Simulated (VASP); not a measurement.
# 1 ML V on Pt(001), 1 substrate layers: a series over U

What does DFT+U do to 1 ML V on Pt(001), 1 substrate layers?

Main program and level: VASP 6.6.1; PBE, spin-polarised from a ferromagnetic start; plane waves and PAW (Pt, V), in the first sound run; inputs show where later runs differ.

### Step 1. Set-up

The cell holds 4 atoms: 2 Pt and 2 V. Cell: a = 5.546 Å, b = 2.773 Å, c = 15.894 Å, α = 90.0°, β = 90.0°, γ = 90.0°. It derives from VPt (1 ML V on Pt(001), 1 substrate layers), repeated 2×1×1. Pseudomorphic film on the measured substrate lattice, hard-sphere layer spacings, unrelaxed, 14 A of vacuum. Vacuum lies along c.

### Step 2. Series over U, start order fm, U 0

U penalises partly filled orbitals; repeating the run over U shows how far moments and gap depend on it.

INCAR

```
SYSTEM = VPt
PREC = Normal
ENCUT = 350
EDIFF = 1E-06
NELM = 150
ISMEAR = 0
SIGMA = 0.1
LREAL = .FALSE.
ALGO = Normal
GGA = PE
NBANDS = 24
ISPIN = 2
MAGMOM = 0 0 2 2
LASPH = .TRUE.
LMAXMIX = 4
LORBIT = 11
LWAVE = .FALSE.
LCHARG = .FALSE.
KPAR = 2
AMIX = 0.2
BMIX = 1E-04
AMIX_MAG = 0.8
BMIX_MAG = 1E-04
NEDOS = 1200
```

POSCAR

```
VPt
1.0
    5.5462620000      0.0000000000      0.0000000000
    0.0000000000      2.7731310000      0.0000000000
    0.0000000000      0.0000000000     15.8944740000
Pt V
2 2
Direct
    0.0000000000      0.0000000000      0.4404050000
    0.5000000000      0.0000000000      0.4404050000
    0.2500000000      0.5000000000      0.5595950000
    0.7500000000      0.5000000000      0.5595950000
```

KPOINTS

```
Automatic mesh
0
Gamma
4 8 1
0 0 0
```

PAW data sets: Pt and V (PBE family, release 64).

On the command line:

```
mpirun -np 2 vasp_std
```

The program printed:

```text
[banner, memory and clock lines left out]
running    2 mpi-ranks, on    1 nodes
 distrk:  each k-point on    1 cores,    2 groups
 distr:  one band on    1 cores,    1 groups

 POSCAR found type information on POSCAR PtV
 POSCAR found :  2 types and       4 ions
 LDA part: xc-table for (Slater+PW92), standard interpolation
 POSCAR, INCAR and KPOINTS ok, starting setup
 FFT: planning ... GRIDC
 FFT: planning ... GRID_SOFT
 FFT: planning ... GRID
 WAVECAR not read
 entering main loop
       N       E                     dE             d eps       ncg     rms          rms(c)
DAV:   1     0.206509644947E+03    0.20651E+03   -0.81496E+03  1440   0.746E+02
DAV:   2     0.188222888390E+02   -0.18769E+03   -0.16830E+03  1528   0.194E+02
DAV:   3    -0.268857145181E+02   -0.45708E+02   -0.39538E+02  2576   0.842E+01
DAV:   4    -0.305115247819E+02   -0.36258E+01   -0.35287E+01  1976   0.301E+01
DAV:   5    -0.305997477690E+02   -0.88223E-01   -0.87035E-01  2000   0.491E+00    0.169E+01
DAV:   6    -0.300874887068E+02    0.51226E+00   -0.14793E+01  2264   0.400E+01    0.142E+01
DAV:   7    -0.305997482285E+02   -0.51226E+00   -0.37496E+01  2592   0.650E+01    0.143E+01
DAV:   8    -0.273161437160E+02    0.32836E+01   -0.84154E+00  2200   0.219E+01    0.605E+00
DAV:   9    -0.270364040759E+02    0.27974E+00   -0.58725E-01  2272   0.702E+00    0.338E+00
DAV:  10    -0.269242988323E+02    0.11211E+00   -0.39435E-01  2232   0.629E+00    0.111E+00
DAV:  11    -0.269345879950E+02   -0.10289E-01   -0.31579E-02  1904   0.136E+00    0.969E-01
DAV:  12    -0.269497663638E+02   -0.15178E-01   -0.17680E-02  2184   0.142E+00    0.362E-01
DAV:  13    -0.269502378793E+02   -0.47152E-03   -0.48398E-03  2232   0.615E-01    0.164E-01
DAV:  14    -0.269502857862E+02   -0.47907E-04   -0.67803E-04  2208   0.280E-01    0.111E-01
DAV:  15    -0.269502953677E+02   -0.95815E-05   -0.12693E-04  1912   0.100E-01    0.619E-02
DAV:  16    -0.269503145089E+02   -0.19141E-04   -0.68049E-05  2104   0.787E-02    0.287E-02
DAV:  17    -0.269503289420E+02   -0.14433E-04   -0.19979E-05  2256   0.516E-02    0.884E-03
DAV:  18    -0.269503316049E+02   -0.26629E-05   -0.42305E-06  1640   0.187E-02    0.521E-03
DAV:  19    -0.269503321758E+02   -0.57088E-06   -0.11174E-06  1024   0.107E-02
   1 F= -.26950332E+02 E0= -.26940360E+02  d E =-.199441E-01  mag=     0.3851
```

Wall time 24 s (2 MPI ranks of Intel Xeon 6975P-C (Granite Rapids), shared host); peak memory 0.47 GiB.

The logs omit lines about the potential files and the build; timing stands in the text.

Parts of OUTCAR (step 2):

```text
ion  position               nearest neighbor table
   1  0.000  0.000  0.440-   3 2.73   4 2.73   3 2.73   4 2.73   2 2.77   2 2.77
   2  0.500  0.000  0.440-   3 2.73   4 2.73   3 2.73   4 2.73   1 2.77   1 2.77
   3  0.250  0.500  0.560-   1 2.73   2 2.73   1 2.73   2 2.73   4 2.77   4 2.77
   4  0.750  0.500  0.560-   1 2.73   2 2.73   1 2.73   2 2.73   3 2.77   3 2.77

  LATTYP: Found a simple orthorhombic cell.
 ALAT       =     2.7731310000
 B/A-ratio  =     2.0000000000
 C/A-ratio  =     5.7315986875

 Subroutine GETGRP returns: Found  4 space group operations
 (whereof  4 operations were pure point group operations)

The static configuration has the point symmetry C_2v.

 Found     15 irreducible k-points:

   k-points           NKPTS =     15   k-points in BZ     NKDIM =     15   number of bands    NBANDS=     24

   dimension x,y,z NGX =    28 NGY =   14 NGZ =   80
   dimension x,y,z NGXF=    56 NGYF=   28 NGZF=  160

   ENCUT  =  350.0 eV  25.72 Ry    5.07 a.u.   8.46  4.23 24.25*2*pi/ulx,y,z

   NELECT =      30.0000    total number of electrons

 k-points in reciprocal lattice and weights: Automatic mesh
   0.00000000  0.00000000  0.00000000       0.031
   0.25000000  0.00000000  0.00000000       0.062
   0.50000000  0.00000000  0.00000000       0.031
   0.00000000  0.12500000  0.00000000       0.062
   0.25000000  0.12500000  0.00000000       0.125
   0.50000000  0.12500000  0.00000000       0.062
   0.00000000  0.25000000  0.00000000       0.062
   0.25000000  0.25000000  0.00000000       0.125
   0.50000000  0.25000000  0.00000000       0.062
[...]
0.25000000  0.50000000  0.00000000       0.062
   0.50000000  0.50000000  0.00000000       0.031

 average (electrostatic) potential at core
       1 -75.1093       2 -75.1093       3 -47.7523       4 -47.7523

 E-fermi :  -1.3894

 spin component 1
 k-point     1 :       0.0000    0.0000    0.0000
  band No.  band energies     occupation
    ...
     13      -2.4531      1.00000
     14      -1.9909      1.00000
     15      -1.9243      1.00000
     16      -1.8149      1.00000
     17      -1.6729      0.99997
     18      -0.2918      0.00000
     19      -0.0947      0.00000
     20      -0.0947      0.00000
     21      -0.0148      0.00000
     22       0.1930      0.00000
    ...

 k-point     2 :       0.2500    0.0000    0.0000
  band No.  band energies     occupation
    ...
     13      -2.3794      1.00000
     14      -2.3462      1.00000
     15      -2.1231      1.00000
     16      -1.9829      1.00000
     17      -1.5622      0.99275
     18      -0.7720      0.00000
     19      -0.5417      0.00000
     20      -0.2478      0.00000
     21      -0.0480      0.00000
     22       0.0304      0.00000
    ...

 k-point     3 :       0.5000    0.0000    0.0000
  band No.  band energies     occupation
    ...
     12      -2.7086      1.00000
     13      -2.2939      1.00000
     14      -2.2939      1.00000
     15      -2.0698      1.00000
     16      -2.0698      1.00000
     17      -1.3449      0.26463
     18      -1.3449      0.26463
     19      -0.5933      0.00000
     20      -0.5933      0.00000
     21      -0.0920      0.00000
    ...

 k-point     4 :       0.0000    0.1250    0.0000
  band No.  band energies     occupation
    ...
     12      -2.3794      1.00000
     13      -2.1231      1.00000
     14      -2.1026      1.00000
     15      -1.7225      1.00000
     16      -1.5622      0.99275
     17      -1.3522      0.29952
     18      -0.8801      0.00000
     19      -0.7720      0.00000
     20      -0.4434      0.00000
     21      -0.0480      0.00000
    ...

 k-point     5 :       0.2500    0.1250    0.0000
  band No.  band energies     occupation
    ...
     13      -2.2575      1.00000
     14      -2.2236      1.00000
     15      -2.0678      1.00000
     16      -1.7144      1.00000
     17      -1.4643      0.85551
     18      -0.8345      0.00000
     19      -0.6140      0.00000
     20      -0.5550      0.00000
     21      -0.1902      0.00000
     22       0.0951      0.00000
    ...

 k-point     6 :       0.5000    0.1250    0.0000
  band No.  band energies     occupation
    ...
     12      -3.1409      1.00000
     13      -2.1671      1.00000
     14      -2.1671      1.00000
     15      -1.8763      1.00000
     16      -1.8763      1.00000
     17      -1.1962      0.00315
     18      -1.1962      0.00315
     19      -0.6021      0.00000
     20      -0.6021      0.00000
     21      -0.1087      0.00000
    ...

  Total       -9.2049471     -9.2049230     -5.2824187      0.0000000      0.0000000      0.0000000
  in kB      -60.3274480    -60.3272896    -34.6199529      0.0000000      0.0000000      0.0000000
  external PRESSURE =     -51.7582302 kB  Pullay stress =       0.0000000 kB

  energy-cutoff  :      350.00
  volume of cell :      244.47
      direct lattice vectors                 reciprocal lattice vectors
     5.546262000  0.000000000  0.000000000     0.180301616  0.000000000  0.000000000
     0.000000000  2.773131000  0.000000000     0.000000000  0.360603232  0.000000000
     0.000000000  0.000000000 15.894474000     0.000000000  0.000000000  0.062914948

 POSITION                                       TOTAL-FORCE (eV/Angst)
 -----------------------------------------------------------------------------------
      0.00000      0.00000      7.00001         0.000000      0.000000      1.352860
      2.77313      0.00000      7.00001        -0.000000      0.000000      1.352860
      1.38657      1.38657      8.89447         0.000000     -0.000000     -1.352860
      4.15970      1.38657      8.89447         0.000000     -0.000000     -1.352860
 -----------------------------------------------------------------------------------
    total drift:                                0.000000      0.000000      0.001066

  FREE ENERGIE OF THE ION-ELECTRON SYSTEM (eV)
  ---------------------------------------------------
  free  energy   TOTEN  =       -26.9503321758 eV

  energy  without entropy=      -26.9303880556  energy(sigma->0) =      -26.94036012

 total charge
# of ion       s       p       d       tot
------------------------------------------
    1        0.712   0.407   8.043   9.162
    2        0.712   0.407   8.043   9.162
    3        0.445   0.419   3.272   4.136
    4        0.445   0.419   3.272   4.136
--------------------------------------------------
tot          2.314   1.653  22.629  26.597

 magnetization (x)
# of ion       s       p       d       tot
------------------------------------------
    1       -0.003   0.001  -0.006  -0.007
    2       -0.003   0.001  -0.006  -0.007
    3        0.003   0.006   0.145   0.154
    4        0.003   0.006   0.145   0.154
--------------------------------------------------
tot         -0.000   0.015   0.279   0.294

[... 6 further parts left out ...]
```

The magnetic state follows from one typed start and may not be the lowest. The data set V keeps the semicore shell frozen, which is cheaper and a little less accurate.

Numbers from this step:

```yaml
electronic_cycles: 19
electrons: 30
free_energy_toten: -26.95 eV
energy_at_zero_smearing: -26.94 eV
fermi_energy: -1.389 eV
moment_of_the_cell_from_the_last_line_of_the_log: 0.3851 μB
labelled_metallic_from_the_levels_on_this_mesh: yes
```

Spin moment in the PAW sphere by atom:

| atom | spin moment in the PAW sphere (μB) |
| --- | --- |
| Pt1 | -0.007 |
| Pt2 | -0.007 |
| V3 | 0.154 |
| V4 | 0.154 |

Force by atom:

| atom | x (eV/Å) | y (eV/Å) | z (eV/Å) | size |
| --- | --- | --- | --- | --- |
| Pt1 | 0.00 | 0.00 | 1.35 | 1.35 |
| Pt2 | 0.00 | 0.00 | 1.35 | 1.35 |
| V3 | 0.00 | 0.00 | -1.35 | 1.35 |
| V4 | 0.00 | 0.00 | -1.35 | 1.35 |

Energy at zero smearing: -26.94036 eV.

### Step 3. Series over U, start order AFM, U 0

This step: PBE, spin-polarised from an antiferromagnetic start; plane waves and PAW (Pt, V) (VASP 6.6.1).

Edit INCAR of step 2 so:

```diff
@@ -12,3 +12,3 @@
 ISPIN = 2
-MAGMOM = 0 0 2 2
+MAGMOM = 0 0 2 -2
 LASPH = .TRUE.
```

POSCAR is that of step 2.

KPOINTS is that of step 2.

On the command line:

```
mpirun -np 2 vasp_std
```

The program printed:

```text
[... set-up lines as in an earlier step ...]
 entering main loop
       N       E                     dE             d eps       ncg     rms          rms(c)
DAV:   1     0.206650913065E+03    0.20665E+03   -0.80362E+03  1440   0.744E+02
DAV:   2     0.205379034191E+02   -0.18611E+03   -0.16628E+03  1480   0.194E+02
DAV:   3    -0.268673138915E+02   -0.47405E+02   -0.40200E+02  2608   0.856E+01
DAV:   4    -0.308144872741E+02   -0.39472E+01   -0.38388E+01  1984   0.313E+01
DAV:   5    -0.308876694769E+02   -0.73182E-01   -0.72994E-01  1936   0.492E+00    0.165E+01
DAV:   6    -0.292634607871E+02    0.16242E+01   -0.80869E+00  2304   0.365E+01    0.115E+01
DAV:   7    -0.309080096108E+02   -0.16445E+01   -0.24756E+01  2600   0.605E+01    0.137E+01
DAV:   8    -0.272366565796E+02    0.36714E+01   -0.81997E+00  2264   0.245E+01    0.489E+00
DAV:   9    -0.270992487910E+02    0.13741E+00   -0.61055E-01  2304   0.690E+00    0.282E+00
DAV:  10    -0.271117332752E+02   -0.12484E-01   -0.25903E-01  2232   0.495E+00    0.179E+00
DAV:  11    -0.271288170094E+02   -0.17084E-01   -0.72507E-02  2272   0.221E+00    0.165E+00
DAV:  12    -0.271534820603E+02   -0.24665E-01   -0.89452E-02  2360   0.306E+00    0.114E+00
DAV:  13    -0.271551605527E+02   -0.16785E-02   -0.19070E-02  2184   0.910E-01    0.745E-01
DAV:  14    -0.271533220460E+02    0.18385E-02   -0.25172E-02  2240   0.131E+00    0.356E-01
DAV:  15    -0.271542569171E+02   -0.93487E-03   -0.34159E-03  2248   0.520E-01    0.178E-01
DAV:  16    -0.271541970842E+02    0.59833E-04   -0.87814E-04  2248   0.203E-01    0.997E-02
DAV:  17    -0.271541780141E+02    0.19070E-04   -0.23727E-04  2184   0.129E-01    0.415E-02
DAV:  18    -0.271541681642E+02    0.98499E-05   -0.31933E-05  2264   0.431E-02    0.237E-02
DAV:  19    -0.271541705729E+02   -0.24087E-05   -0.20550E-05  2344   0.450E-02    0.114E-02
DAV:  20    -0.271541743638E+02   -0.37909E-05   -0.33035E-06  1312   0.148E-02    0.606E-03
DAV:  21    -0.271541744341E+02   -0.70314E-07   -0.11498E-06  1056   0.110E-02
   1 F= -.27154174E+02 E0= -.27137138E+02  d E =-.340724E-01  mag=     0.0000
```

Run time: 34 s. Hardware: 2 MPI ranks; peak memory 0.47 GiB; 64 s of CPU time.

Parts of OUTCAR (step 3):

```text
The static configuration has the point symmetry C_2v.

 Found     15 irreducible k-points:

   NELECT =      30.0000    total number of electrons

 E-fermi :  -1.5242

 spin component 1
 k-point     1 :       0.0000    0.0000    0.0000
  band No.  band energies     occupation
    ...
     12      -2.7634      1.00000
     13      -2.1532      1.00000
     14      -1.8803      1.00000
     15      -1.7659      0.99968
     16      -1.7548      0.99945
     17      -0.9724      0.00000
     18      -0.5978      0.00000
     19      -0.5187      0.00000
     20       0.2990      0.00000
     21       0.3679      0.00000
    ...

 k-point     2 :       0.2500    0.0000    0.0000
  band No.  band energies     occupation
    ...
     12      -2.8061      1.00000
     13      -2.4201      1.00000
     14      -2.0737      1.00000
     15      -2.0042      1.00000
     16      -1.7459      0.99914
     17      -1.2097      0.00000
     18      -0.5794      0.00000
     19      -0.4882      0.00000
     20      -0.4096      0.00000
     21       0.0751      0.00000
    ...

 k-point     3 :       0.5000    0.0000    0.0000
  band No.  band energies     occupation
    ...
     12      -2.6663      1.00000
     13      -2.6604      1.00000
     14      -2.1591      1.00000
     15      -2.0534      1.00000
     16      -1.5921      0.83162
     17      -1.2949      0.00059
     18      -0.8626      0.00000
     19      -0.5239      0.00000
     20      -0.5031      0.00000
     21      -0.1977      0.00000
    ...

 k-point     4 :       0.0000    0.1250    0.0000
  band No.  band energies     occupation
    ...
     11      -2.9498      1.00000
     12      -2.3486      1.00000
     13      -2.0848      1.00000
     14      -1.8519      1.00000
     15      -1.6289      0.93063
     16      -1.3854      0.02484
     17      -1.2478      0.00005
     18      -0.9782      0.00000
     19      -0.3131      0.00000
     20       0.1896      0.00000
    ...

  Total       -6.3232748     -5.4491164     -4.7232718      0.0000000      0.0000000      0.0000000
  in kB      -41.4415232    -35.7124575    -30.9554121      0.0000000      0.0000000      0.0000000
  external PRESSURE =     -36.0364643 kB  Pullay stress =       0.0000000 kB

 POSITION                                       TOTAL-FORCE (eV/Angst)
 -----------------------------------------------------------------------------------
      0.00000      0.00000      7.00001        -0.000000      0.000000      1.207755
      2.77313      0.00000      7.00001         0.000000      0.000000      1.207755
      1.38657      1.38657      8.89447        -0.000000     -0.000000     -1.207755
      4.15970      1.38657      8.89447         0.000000      0.000000     -1.207755
 -----------------------------------------------------------------------------------
    total drift:                                0.000000      0.000000      0.000844

  FREE ENERGIE OF THE ION-ELECTRON SYSTEM (eV)
  ---------------------------------------------------
  free  energy   TOTEN  =       -27.1541744341 eV

  energy  without entropy=      -27.1201020660  energy(sigma->0) =      -27.13713825

 total charge
# of ion       s       p       d       tot
------------------------------------------
    1        0.712   0.401   8.062   9.174
    2        0.712   0.401   8.062   9.174
    3        0.440   0.421   3.283   4.145
    4        0.440   0.421   3.283   4.145
--------------------------------------------------
tot          2.304   1.645  22.690  26.639

 magnetization (x)
# of ion       s       p       d       tot
------------------------------------------
    1        0.000   0.000   0.000   0.000
    2        0.000   0.000   0.000   0.000
    3        0.052   0.050   1.950   2.053
    4       -0.052  -0.050  -1.950  -2.053
--------------------------------------------------
tot          0.000   0.000  -0.000  -0.000

[... 8 parts as in an earlier step ...]

[... 4 further parts left out ...]
```

Numbers from this step:

| Item | Value |
| --- | --- |
| electronic cycles | 21 |
| free energy (TOTEN) | -27.15 eV |
| energy at zero smearing | -27.14 eV |
| Fermi energy | -1.524 eV |

Spin moment in the PAW sphere by atom:

| atom | spin moment in the PAW sphere (μB) |
| --- | --- |
| Pt1 | 0.00 |
| Pt2 | 0.00 |
| V3 | 2.05 |
| V4 | -2.05 |

Force by atom:

| atom | x (eV/Å) | y (eV/Å) | z (eV/Å) | size |
| --- | --- | --- | --- | --- |
| Pt1 | 0.00 | 0.00 | 1.21 | 1.21 |
| Pt2 | 0.00 | 0.00 | 1.21 | 1.21 |
| V3 | 0.00 | 0.00 | -1.21 | 1.21 |
| V4 | 0.00 | 0.00 | -1.21 | 1.21 |

Energy at zero smearing: -27.13714 eV.

(Part 1 of 3 ends here.)

[Lines on the potential files, build, host, timing and source positions are cut from VASP's logs without a mark.]

[Logs are printed without paths, hosts, clocks, repeated set-up lines and the standing remarks that a program may print on its own settings, such as how far it seeks lower states.]

[Hosts, paths, dates, database ids (printed as entryN), source tags and the programs' standing remarks are cut or masked in the printed files.]

[In band tables of VASP the shares of atoms and orbitals are scaled to a sum of 1 inside the atoms' spheres.]

[Runs that stopped without an error message from VASP are left out.]
